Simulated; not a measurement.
# VAs in the zincblende structure

Computed with an electronic-structure code (plane waves, PAW, 420 eV cutoff): PBE, scalar-relativistic, collinear spin, Γ-centred 12×12×12 mesh, 0.05 eV Gaussian smearing. The datasets are the program's generated set soft_2.

```cif
data_structure
_symmetry_space_group_name_H-M 'F-43m'
_symmetry_Int_Tables_number 216
_cell_length_a 5.6783
_cell_length_b 5.6783
_cell_length_c 5.6783
_cell_angle_alpha 90.000
_cell_angle_beta 90.000
_cell_angle_gamma 90.000
_cell_volume 183.08
loop_
_atom_site_label
_atom_site_type_symbol
_atom_site_symmetry_multiplicity
_atom_site_Wyckoff_symbol
_atom_site_fract_x
_atom_site_fract_y
_atom_site_fract_z
_atom_site_occupancy
V1 V 4 a 0.00000 0.00000 0.00000 1
As1 As 4 d 0.25000 0.25000 0.75000 1
```

This is a trial structure made by placing the elements on a prototype's sites, so it needn't be the stable form.

Magnetic state: ferromagnetic, site spin moments V 1.80; As -0.14 μB.

The cell above was scaled in volume, its shape and atoms being fixed by the lattice's symmetry. Energies are counted from the cell above.

The cell is relaxed to zero pressure at this level.

```
V (Å³/atom)  ΔE (meV/atom)  P from the stress (GPa)
     21.627          17.44                     4.67
     21.970           8.97                     3.26
     22.428           2.17                     1.55
     22.885           0.00                     0.01
     23.343           2.01                    -1.38
     23.801           7.77                    -2.62
     24.487          22.63                    -4.26
     25.174          43.94                    -5.64
```

Task: Do the energies and the pressures agree? Compare −ΔE/ΔV between neighbouring points (1 meV/Å³ = 0.1602 GPa) with the mean of their pressures.

Result: 
```
interval (Å³/atom)  −ΔE/ΔV (GPa)  mean P (GPa)
    21.63 to 21.97           4.0           4.0
    21.97 to 22.43           2.4           2.4
    22.43 to 22.89           0.8           0.8
    22.89 to 23.34          -0.7          -0.7
    23.34 to 23.80          -2.0          -2.0
    23.80 to 24.49          -3.5          -3.4
    24.49 to 25.17          -5.0          -4.9
```
They differ by 0.03 GPa at most.

Task: What do the two routes give for V0, B0 and B0′?

Result: A third-order Birch–Murnaghan fit of the energies: V0 = 22.89 Å³/atom, B0 = 73 GPa, B0′ = 4.4. A polynomial of P in ln V, with B = −dP/d ln V at P = 0: V0 = 22.89 Å³/atom, B0 = 73 GPa, B0′ = 4.3.

The largest spin moment goes from 1.75 to 1.89 μB along the curve.

B0·V0 = 73.0 GPa × 22.89 Å³ = 10.42 eV/atom sets the scale: near the minimum ΔE ≈ ½ B0 V0 x², with x = V/V0 − 1, and a pressure of 0.7 GPa squeezes the volume by about 1 %. At the ends of the curve: x = −5.5 % predicts 15.8 meV/atom and the run gives 17.4; x = +10.0 % predicts 52.1 meV/atom and the run gives 43.9. The lopsidedness is anharmonic: atoms resist being pushed together more than being pulled apart.

The site moment grows with the volume while the cell's moment hardly changes: with less mixing between neighbours the spin density draws onto the magnetic atoms.

The run wasn't fully tested for a lower electronic state. Site moments are of spin, integrated over atomic spheres. The moments were started parallel, and the real magnetic order may be another.

Timing: 8 of the runs behind this (inputs of 2 atoms) took 7.8 to 29 s of wall time each (median 8.3 s), on 2 threads of Arm Neoverse V2. Launch command: `dft run input.yaml --threads 2 --pin off --max-ram 2662MiB --backend cpu --events-out ev --progress --plain --runs-dir out`. The hosts were shared, so the times are rough. The program was a development build.
